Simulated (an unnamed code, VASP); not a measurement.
# ZnSe (ZnSe(110)) in two plane-wave programs

One calculation is typed for both programs; each brings its own data sets and cutoff. How far apart do they land? The structure shown is the end of the VASP relaxation below.

Program: the unnamed code. Level of theory: plane waves, with VASP 6.6.1 beside it; single point at PBE and band structure at PBE. Results are calculated unless marked as measured.

### 1. The structure

The cell holds 18 atoms: 9 Zn and 9 Se. Its edges and angles: a = 4.055 Å, b = 5.734 Å, c = 32.218 Å, α = 90.0°, β = 90.0°, γ = 90.0°. It derives from ZnSe. As first built, before any earlier steps moved the atoms (in the runner's words): 9 layers, cut at this functional's lattice. Vacuum lies along c.

### 2. VASP: relaxation, PBE

This run makes the geometry at which the two programs are then compared.

Lines of VASP's logs that name or quote its potential files are left out.

The input, INCAR:

```
SYSTEM = ZnSe
PREC = Normal
ENCUT = 320
EDIFF = 1E-05
NELM = 120
ISMEAR = 0
SIGMA = 0.03
LREAL = Auto
ALGO = Fast
GGA = PE
NBANDS = 100
LORBIT = 11
LWAVE = .FALSE.
LCHARG = .FALSE.
KPAR = 2
NCORE = 2
IBRION = 2
NSW = 60
ISIF = 2
EDIFFG = -0.03
POTIM = 0.4
MAXMIX = 40
IDIPOL = 3
LDIPOL = .TRUE.
DIPOL = 0.5 0.5 0.5
```

The input, POSCAR:

```
ZnSe
1.0
    4.0545351924      0.0000000000      0.0000000000
    0.0000000000      5.7339786582      0.0000000000
    0.0000000000      0.0000000000     32.2181407696
Zn Se
9 9
Direct
    0.0000000000      0.0000000000      0.2483073100
    0.5000000000      0.5000000000      0.3112304900
    0.0000000000      0.0000000000      0.3741536600
    0.5000000000      0.5000000000      0.4370768300
    0.0000000000      0.0000000000      0.5000000000
    0.5000000000      0.5000000000      0.5629231700
    0.0000000000      0.0000000000      0.6258463400
    0.5000000000      0.5000000000      0.6887695100
    0.0000000000      0.0000000000      0.7516926900
    0.0000000000      0.7500000000      0.3112304900
    0.5000000000      0.2500000000      0.2483073100
    0.0000000000      0.7500000000      0.4370768300
    0.5000000000      0.2500000000      0.3741536600
    0.0000000000      0.7500000000      0.5629231700
    0.5000000000      0.2500000000      0.5000000000
    0.0000000000      0.7500000000      0.6887695100
    0.5000000000      0.2500000000      0.6258463400
    0.5000000000      0.2500000000      0.7516926900
```

The input, KPOINTS:

```
Automatic mesh
0
Gamma
6 4 1
0 0 0
```

Potentials, in the order of the species: Zn and Se (PBE family, release 64).

Run with:

```bash
$ mpirun -np 4 vasp_std
```

Numbers of over 12 decimals in the logs are rounded to 6 here.

The log of the run:

```text
[banner, memory and clock lines left out]
running    4 mpi-ranks, on    1 nodes
 distrk:  each k-point on    2 cores,    2 groups
 distr:  one band on    2 cores,    1 groups

 POSCAR found type information on POSCAR ZnSe
 POSCAR found :  2 types and      18 ions
 LDA part: xc-table for (Slater+PW92), standard interpolation
 POSCAR, INCAR and KPOINTS ok, starting setup
 FFT: planning ... GRIDC
 FFT: planning ... GRID_SOFT
 FFT: planning ... GRID
 WAVECAR not read
 entering main loop
       N       E                     dE             d eps       ncg     rms          rms(c)
DAV:   1     0.978541103161E+03    0.97854E+03   -0.54221E+04  2464   0.110E+03
DAV:   2     0.711201582312E+02   -0.90742E+03   -0.87004E+03  2688   0.292E+02
DAV:   3    -0.501823145524E+02   -0.12130E+03   -0.12025E+03  2728   0.114E+02
DAV:   4    -0.555778108407E+02   -0.53955E+01   -0.53699E+01  2760   0.222E+01
DAV:   5    -0.557055385882E+02   -0.12773E+00   -0.12761E+00  2744   0.310E+00    0.134E+01
RMM:   6    -0.526417012270E+02    0.30638E+01   -0.79066E+00  2400   0.105E+01    0.105E+01
RMM:   7    -0.523621263706E+02    0.27957E+00   -0.31109E+00  2400   0.567E+00    0.315E+00
RMM:   8    -0.523977819293E+02   -0.35656E-01   -0.52109E-01  2419   0.219E+00    0.144E+00
RMM:   9    -0.523772202169E+02    0.20562E-01   -0.12362E-01  2400   0.150E+00    0.753E-01
RMM:  10    -0.523759815290E+02    0.12387E-02   -0.27412E-02  2403   0.780E-01    0.189E-01
RMM:  11    -0.523776613128E+02   -0.16798E-02   -0.59432E-03  2406   0.229E-01    0.175E-01
RMM:  12    -0.523776043809E+02    0.56932E-04   -0.18394E-03  2442   0.183E-01    0.443E-02
RMM:  13    -0.523777019622E+02   -0.97581E-04   -0.41363E-04  2441   0.557E-02    0.257E-02
RMM:  14    -0.523779116386E+02   -0.20968E-03   -0.97449E-05  2370   0.341E-02    0.248E-02
RMM:  15    -0.523779297544E+02   -0.18116E-04   -0.20667E-05  1508   0.146E-02    0.103E-02
RMM:  16    -0.523780763852E+02   -0.14663E-03   -0.33367E-05  1640   0.119E-02    0.706E-03
RMM:  17    -0.523781032162E+02   -0.26831E-04   -0.51637E-06  1434   0.542E-03    0.749E-03
RMM:  18    -0.523781225591E+02   -0.19343E-04   -0.42538E-06  1436   0.604E-03    0.137E-03
RMM:  19    -0.523781260502E+02   -0.34910E-05   -0.16227E-06  1316   0.389E-03
   1 F= -.52378126E+02 E0= -.52378126E+02  d E =-.523781E+02
[... from here on, the cycles between the ionic steps are left out ...]
   2 F= -.52613205E+02 E0= -.52613205E+02  d E =-.235079E+00
  10 F= -.53349099E+02 E0= -.53349099E+02  d E =-.946643E-02
  11 F= -.53352360E+02 E0= -.53352360E+02  d E =-.127268E-01
  12 F= -.53358188E+02 E0= -.53358188E+02  d E =-.582834E-02
  13 F= -.53359233E+02 E0= -.53359233E+02  d E =-.687299E-02
  14 F= -.53359359E+02 E0= -.53359359E+02  d E =-.699903E-02
  15 F= -.53360892E+02 E0= -.53360892E+02  d E =-.153360E-02
  16 F= -.53360950E+02 E0= -.53360950E+02  d E =-.159160E-02
  17 F= -.53362097E+02 E0= -.53362097E+02  d E =-.114634E-02
  18 F= -.53362306E+02 E0= -.53362306E+02  d E =-.135528E-02
 curvature:  -6.74 expect dE=-0.307E-02 dE for cont linesearch -0.151E-04
 trial: gam= 1.07481 g(F)=  0.455E-03 g(S)=  0.000E+00 ort =-0.459E-04 (trialstep = 0.269E+01)
 search vector abs. value=  0.144E-02
 bond charge predicted
       N       E                     dE             d eps       ncg     rms          rms(c)
DAV:   1    -0.533617761266E+02    0.52270E-03   -0.12245E+00  2488   0.356E+00    0.196E-01
RMM:   2    -0.533623582015E+02   -0.58207E-03   -0.11720E-02  2400   0.336E-01    0.125E-01
RMM:   3    -0.533625380440E+02   -0.17984E-03   -0.15965E-03  2400   0.133E-01    0.571E-02
RMM:   4    -0.533628144598E+02   -0.27642E-03   -0.27733E-04  2404   0.563E-02    0.401E-02
RMM:   5    -0.533628933188E+02   -0.78859E-04   -0.86244E-05  2124   0.291E-02    0.266E-02
RMM:   6    -0.533629559590E+02   -0.62640E-04   -0.20525E-05  1527   0.152E-02    0.259E-02
RMM:   7    -0.533629747657E+02   -0.18807E-04   -0.75075E-06  1454   0.808E-03    0.257E-02
RMM:   8    -0.533630004117E+02   -0.25646E-04   -0.47086E-06  1402   0.487E-03    0.243E-02
RMM:   9    -0.533630185593E+02   -0.18148E-04   -0.32502E-06  1066   0.335E-03    0.207E-02
RMM:  10    -0.533630274845E+02   -0.89252E-05   -0.16053E-06   746   0.251E-03
  19 F= -.53363027E+02 E0= -.53363027E+02  d E =-.721783E-03
 trial-energy change:   -0.000722  1 .order   -0.000689   -0.001094   -0.000284
 step:   3.6378(harm=  3.6378)  dis= 0.00748  next Energy=   -53.363044 (dE=-0.739E-03)
 reached required accuracy - stopping structural energy minimisation
```

Parts of OUTCAR (step 2):

```text
ion  position               nearest neighbor table
   1  0.000  0.000  0.248-  11 2.48  11 2.48  10 2.48
   2  0.500  0.500  0.311-  13 2.48  10 2.48  10 2.48  11 2.48
   3  0.000  0.000  0.374-  10 2.48  12 2.48  13 2.48  13 2.48
   4  0.500  0.500  0.437-  15 2.48  13 2.48  12 2.48  12 2.48
   5  0.000  0.000  0.500-  12 2.48  14 2.48  15 2.48  15 2.48
   6  0.500  0.500  0.563-  15 2.48  17 2.48  14 2.48  14 2.48
   7  0.000  0.000  0.626-  16 2.48  14 2.48  17 2.48  17 2.48
   8  0.500  0.500  0.689-  17 2.48  16 2.48  16 2.48  18 2.48
   9  0.000  0.000  0.752-  18 2.48  18 2.48  16 2.48
  10  0.000  0.750  0.311-   3 2.48   2 2.48   2 2.48   1 2.48
  11  0.500  0.250  0.248-   1 2.48   1 2.48   2 2.48
  12  0.000  0.750  0.437-   5 2.48   3 2.48   4 2.48   4 2.48
  13  0.500  0.250  0.374-   2 2.48   4 2.48   3 2.48   3 2.48
  14  0.000  0.750  0.563-   5 2.48   7 2.48   6 2.48   6 2.48
  15  0.500  0.250  0.500-   4 2.48   6 2.48   5 2.48   5 2.48
  16  0.000  0.750  0.689-   7 2.48   8 2.48   8 2.48   9 2.48
  17  0.500  0.250  0.626-   8 2.48   6 2.48   7 2.48   7 2.48
  18  0.500  0.250  0.752-   9 2.48   9 2.48   8 2.48

  LATTYP: Found a simple orthorhombic cell.
 ALAT       =     4.0545351924
 B/A-ratio  =     1.4142135624
 C/A-ratio  =     7.9461983287

 Subroutine GETGRP returns: Found  4 space group operations
 (whereof  4 operations were pure point group operations)

The static configuration has the point symmetry C_2v.

 Found     12 irreducible k-points:

   k-points           NKPTS =     12   k-points in BZ     NKDIM =     12   number of bands    NBANDS=    100

   dimension x,y,z NGX =    18 NGY =   28 NGZ =  144
   dimension x,y,z NGXF=    36 NGYF=   56 NGZF=  288

   ENCUT  =  320.0 eV  23.52 Ry    4.85 a.u.   5.91  8.36 46.99*2*pi/ulx,y,z

   NELECT =     162.0000    total number of electrons

 k-points in reciprocal lattice and weights: Automatic mesh
   0.00000000  0.00000000  0.00000000       0.042
   0.16666667  0.00000000  0.00000000       0.083
   0.33333333  0.00000000  0.00000000       0.083
   0.50000000  0.00000000  0.00000000       0.042
   0.00000000  0.25000000  0.00000000       0.083
   0.16666667  0.25000000  0.00000000       0.167
   0.33333333  0.25000000  0.00000000       0.167
   0.50000000  0.25000000  0.00000000       0.083
   0.00000000  0.50000000  0.00000000       0.042
   0.16666667  0.50000000  0.00000000       0.083
   0.33333333  0.50000000  0.00000000       0.083
   0.50000000  0.50000000  0.00000000       0.042

 dipolmoment           0.000000      0.000000      0.000000 electrons x Angstroem

 average (electrostatic) potential at core
       1 -40.4037       2 -40.2878       3 -40.3252       4 -40.3156       5 -40.3119
       6 -40.3156       7 -40.3252       8 -40.2878       9 -40.4037      10 -59.2739
      11 -58.9044      12 -59.2254      13 -59.2078      14 -59.2254      15 -59.2151
      16 -59.2739      17 -59.2078      18 -58.9044

 E-fermi :  -1.5689

 k-point     1 :       0.0000    0.0000    0.0000
  band No.  band energies     occupation
    ...
     77      -1.9404      2.00000
     78      -1.9299      2.00000
     79      -1.8395      2.00000
     80      -1.7840      2.00000
     81      -1.7192      2.00000
     82      -0.2615      0.00000
     83       0.3915      0.00000
     84       1.0354      0.00000
     85       1.4055      0.00000
     86       1.5366      0.00000
    ...

 k-point     2 :       0.1667    0.0000    0.0000
  band No.  band energies     occupation
    ...
     77      -2.5788      2.00000
     78      -2.3765      2.00000
     79      -2.3379      2.00000
     80      -2.1360      2.00000
     81      -1.9945      2.00000
     82       0.7466      0.00000
     83       1.1875      0.00000
     84       1.6447      0.00000
     85       1.8028      0.00000
     86       2.0186      0.00000
    ...

 k-point     3 :       0.3333    0.0000    0.0000
  band No.  band energies     occupation
    ...
     77      -3.0523      2.00000
     78      -2.9420      2.00000
     79      -2.7888      2.00000
     80      -2.5501      2.00000
     81      -2.2324      2.00000
     82       1.3618      0.00000
     83       1.4107      0.00000
     84       1.7808      0.00000
     85       1.9157      0.00000
     86       2.0351      0.00000
    ...

  Total       -1.1669171     -0.5733418     -0.5943681      0.0000000      0.0000000      0.0000000
  in kB       -2.4960481     -1.2263842     -1.2713597      0.0000000      0.0000000      0.0000000
  external PRESSURE =      -1.6645974 kB  Pullay stress =       0.0000000 kB

  energy-cutoff  :      320.00
  volume of cell :      749.03
      direct lattice vectors                 reciprocal lattice vectors
     4.054535192  0.000000000  0.000000000     0.246637396  0.000000000  0.000000000
     0.000000000  5.733978658  0.000000000     0.000000000  0.174398975  0.000000000
     0.000000000  0.000000000 32.218140770     0.000000000  0.000000000  0.031038414

 POSITION                                       TOTAL-FORCE (eV/Angst)
 -----------------------------------------------------------------------------------
      0.00000      0.32634      8.46013        -0.000000      0.012463     -0.000118
      2.02727      2.77406      9.88797        -0.000000      0.009890      0.009817
      4.05454      5.68841     12.07157        -0.000000     -0.015260     -0.004088
      2.02727      2.82093     14.04825         0.000000      0.006791      0.021626
      0.00000      5.71212     16.10907        -0.000000     -0.002263      0.000000
      2.02727      2.82093     18.16989         0.000000      0.006791     -0.021626
      0.00000      5.68841     20.14657        -0.000000     -0.015260      0.004088
      2.02727      2.77406     22.33017        -0.000000      0.009890     -0.009817
      0.00000      0.32634     23.75801        -0.000000      0.012463      0.000118
      0.00000      4.22211     10.03938        -0.000000      0.009326      0.001953
      2.02727      1.46783      7.80146        -0.000000     -0.012147      0.009852
      0.00000      4.26143     14.08889        -0.000000     -0.016611     -0.012847
      2.02727      1.39733     12.00687        -0.000000      0.007438      0.014789
      0.00000      4.26143     18.12925        -0.000000     -0.016611      0.012847
      2.02727      1.41029     16.10907        -0.000000     -0.001519      0.000000
      0.00000      4.22211     22.17876        -0.000000      0.009326     -0.001953
      2.02727      1.39733     20.21127        -0.000000      0.007438     -0.014789
      2.02727      1.46783     24.41668        -0.000000     -0.012147     -0.009852
 -----------------------------------------------------------------------------------
    total drift:                                0.000000      0.002795      0.000052

  FREE ENERGIE OF THE ION-ELECTRON SYSTEM (eV)
  ---------------------------------------------------
  free  energy   TOTEN  =       -53.3630274845 eV

  energy  without entropy=      -53.3630274845  energy(sigma->0) =      -53.36302748

 reached required accuracy - stopping structural energy minimisation

 vacuum level on the upper side and lower side of the slab         3.801         3.801

 total charge
# of ion       s       p       d       tot
------------------------------------------
    1        0.570   0.383   9.767  10.720
    2        0.525   0.415   9.774  10.714
    3        0.526   0.418   9.775  10.719
    4        0.525   0.414   9.775  10.714
    5        0.527   0.419   9.775  10.721
    6        0.525   0.414   9.775  10.714
    7        0.526   0.418   9.775  10.719
    8        0.525   0.415   9.774  10.714
    9        0.570   0.383   9.767  10.720
   10        1.439   2.405   0.028   3.872
   11        1.455   2.359   0.025   3.840
   12        1.438   2.406   0.027   3.872
   13        1.439   2.398   0.026   3.864
   14        1.438   2.406   0.027   3.872
   15        1.439   2.403   0.027   3.868
   16        1.439   2.405   0.028   3.872
   17        1.439   2.398   0.026   3.864
   18        1.455   2.359   0.025   3.840
--------------------------------------------------
tot         17.803  25.220  88.195 131.218

[... 3 further parts left out ...]
```

The run keeps the 4 symmetry operations of its start, so it cannot find a distortion of lower symmetry.

[end of part 1 of 3]

[Lines on the potential files, build, host, timing and source positions are cut from VASP's logs without a mark.]

[Logs are printed without paths, hosts, clocks, repeated set-up lines and the standing remarks that a program may print on its own settings, such as how far it seeks lower states.]

[Hosts, paths, dates, database ids (printed as entryN), source tags and the programs' standing remarks are cut or masked in the printed files.]
